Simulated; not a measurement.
Theory: DFT PBE, scalar-relativistic, plane waves, PAW. All cells share a 420 eV cutoff and Γ-centred k meshes spaced about 0.3 Å⁻¹ or finer (0.25 for metals, 2π included). No spin polarisation.

These are static total energies at zero pressure.

Compare these two cells of Cd4SeS3, each relaxed at this level.

A.

```yaml
crystal:
  lattice:
    - [8.48345, 0.00000, 0.00000]
    - [-4.24172, 7.34688, 0.00000]
    - [0.00000, 0.00000, 6.91051]
  atoms:
    - { symbol: Cd, position: [0.16250, 0.83750, 0.37124] }
    - { symbol: Cd, position: [0.16250, 0.32501, 0.37124] }
    - { symbol: Cd, position: [0.67499, 0.83750, 0.37124] }
    - { symbol: Cd, position: [0.33333, 0.66667, 0.88860] }
    - { symbol: Cd, position: [0.83750, 0.16250, 0.87124] }
    - { symbol: Cd, position: [0.32501, 0.16250, 0.87124] }
    - { symbol: Cd, position: [0.66667, 0.33333, 0.38860] }
    - { symbol: Cd, position: [0.83750, 0.67499, 0.87124] }
    - { symbol: Se, position: [0.33333, 0.66667, 0.50066] }
    - { symbol: Se, position: [0.66667, 0.33333, 0.00066] }
    - { symbol: S, position: [0.16571, 0.83429, 0.99900] }
    - { symbol: S, position: [0.16571, 0.33141, 0.99900] }
    - { symbol: S, position: [0.66859, 0.83429, 0.99900] }
    - { symbol: S, position: [0.83429, 0.16571, 0.49900] }
    - { symbol: S, position: [0.33141, 0.16571, 0.49900] }
    - { symbol: S, position: [0.83429, 0.66859, 0.49900] }
```

B.

```yaml
crystal:
  lattice:
    - [4.24146, 0.00000, 0.00000]
    - [-2.12073, 3.67321, 0.00000]
    - [0.00000, 0.00000, 13.82821]
  atoms:
    - { symbol: Cd, position: [0.33333, 0.66667, 0.44050] }
    - { symbol: Cd, position: [0.00000, 0.00000, 0.68516] }
    - { symbol: Cd, position: [0.00000, 0.00000, 0.19581] }
    - { symbol: Cd, position: [0.33333, 0.66667, 0.92949] }
    - { symbol: Se, position: [0.00000, 0.00000, 0.00163] }
    - { symbol: S, position: [0.33333, 0.66667, 0.25444] }
    - { symbol: S, position: [0.00000, 0.00000, 0.49913] }
    - { symbol: S, position: [0.33333, 0.66667, 0.74385] }
```

Question: Which is lower in energy, and by how much?

Answer: A is lower, by 3 meV/atom. A has Se and S ordered on wurtzite sites, space group P6_3mc (No. 186), 26.9 Å³/atom and a gap of 0.95 eV on its mesh; B has Se and S ordered on wurtzite sites, space group P3m1 (No. 156), 26.9 Å³/atom and a gap of 0.74 eV. In A, Cd on a site of symmetry m has 3 S at 2.57 Å and 1 Se at 2.66 Å; around Se lie 4 Cd at 2.66–2.68 Å; S has 4 Cd at 2.57–2.58 Å; 1 more site not described. In B, Cd on its first site is surrounded by 4 S at 2.57–2.58 Å; around Se lie 4 Cd at 2.64–2.69 Å; S on its first site is surrounded by 4 Cd at 2.57–2.58 Å; 5 more sites not described. Both come from trial cells of a structure search.

Kohn–Sham gaps at this level usually fall short of measured ones. With atoms moved at random, A came back. B had no clear such test and can be a saddle point.

Time and hardware: of two of the runs behind this (PBE cell relaxation; inputs of 8 to 16 atoms), the shorter took 32 s of wall time and the longer 4.1 min, on one thread of Intel Xeon 6975P-C (Granite Rapids). Launch command: `dft run input.yaml --threads 1 --pin off --max-ram 2560MiB --backend cpu --events-out ev --progress --plain --runs-dir out`. The hosts were shared with other jobs. The program was a development build.
